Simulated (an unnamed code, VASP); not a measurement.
SnS in VASP and in the unnamed code

```xyz
2
Lattice="0.0000 3.3584 3.3584 3.3584 0.0000 3.3584 3.3584 3.3584 0.0000" Properties=species:S:1:pos:R:3 pbc="T T T"
Sn    0.0000    0.0000    0.0000
S     1.6792    1.6792    1.6792
```

Change from the starting cell: hydrostatic strain +3.6%.

Alike in both runs: task single point; functional HSE06; k mesh 6 × 6 × 6; no spin polarisation.

```csv
,VASP,unnamed code
version,VASP 6.6.1,unnamed code
potentials or method,"VASP PAW PBE potentials, release 64 (Sn_d, S)","plane waves, PAW"
plane-wave cutoff (eV),520,420
occupations,"gaussian, width 0.01 eV",fixed
valence electrons in the cell,20,20
```

```csv
,VASP,unnamed code,unnamed code less VASP
gap on the k mesh at the Fermi level (eV),0.98,0.98,0.000
pressure (GPa),-3.2,-3.2,+0.04
```

The unnamed code warned: «stress_exchange_threshold_loose».

Caveats: the PAW data sets were made with another functional, which shifts forces and pressure a little (VASP); spin-orbit coupling is left out, which moves the levels of the heavy elements. A k mesh can miss the band edges.

How long it took:

- unnamed code: 81 s of wall time on 4 threads (processor not recorded), started by `dft run input.yaml --threads 4 --pin off --max-ram 3686MiB --backend cpu --events-out ev --progress --plain --runs-dir out`.

Each run was timed once on a shared host, so it is rough. A time includes anything else that the run computed. The unnamed code was a development build. These times show the scale of the cost.
